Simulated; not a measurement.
**Relaxing ruthenium (diamond)**

Theory: DFT, PBE, plane waves (420 eV) with PAW, scalar-relativistic.

k-point mesh 10×10×10, Fermi-Dirac smearing 0.05 eV, starting moments 1.00 ×2 μB. Cell and atoms relax.

Starting structure:

```yaml
crystal:
  lattice:
    - [0.0, 2.635171402, 2.635171402]
    - [2.635171402, 0.0, 2.635171402]
    - [2.635171402, 2.635171402, 0.0]
  atoms:
    - { symbol: Ru, position: [0.125, 0.125, 0.125], spin: 1.0 }
    - { symbol: Ru, position: [0.875, 0.875, 0.875], spin: 1.0 }
hamiltonian:
  xc: pbe
  pseudopotentials:
    kind: paw
    paw:
      Ru: "pseudopotentials/Ru.paw"
basis:
  ecutwfc: 420
  fft_grid_basis: typed
kpoints:
  mp_grid: { grid: [10, 10, 10], shift: [0, 0, 0] }
magnetization:
  spin_polarized: true
scf:
  occupations: { method: fermi_dirac, width: 0.05 }
relax:
  max_steps: 60
  f_tol: 0.01
  cell: {}
```

**Question.** The pressure at the start is 21.4 GPa. By how much does the volume change?

**Answer.** From 18.30 to 20.28 Å³ per atom, 10.8 %. The final cell has a = 5.454 Å.

**Question.** How much energy does the relaxation gain?

**Answer.** 120.5 meV per atom.

Path of the relaxation (the plane waves are chosen anew near the end, which can shift the energy a little):

```
step  E − E(final) (meV/atom)  V (Å³/atom)  P (GPa)  max force (eV/Å)
   0                   120.48       18.299    21.44             0.000
   1                     9.75       20.893    -4.55             0.000
   2                     0.93       20.387    -0.83             0.000
   3                     0.63       20.283     0.00             0.000
   4                     0.00       20.283     0.00             0.000
```

**Question.** Which magnetic state does it end in?

**Answer.** non-magnetic.

A run of the PBE relaxation behind this (2 atoms in its input) took 12 s of wall time on 2 threads of Intel Xeon Platinum 8259CL (Skylake/Cascade Lake), with a peak memory of 0.42 GiB. Launch command: `dft run input.yaml --threads 2 --pin off --max-ram 6144MiB --backend cpu --events-out ev --progress --plain --runs-dir out`. The host was shared, and the program was a development build.
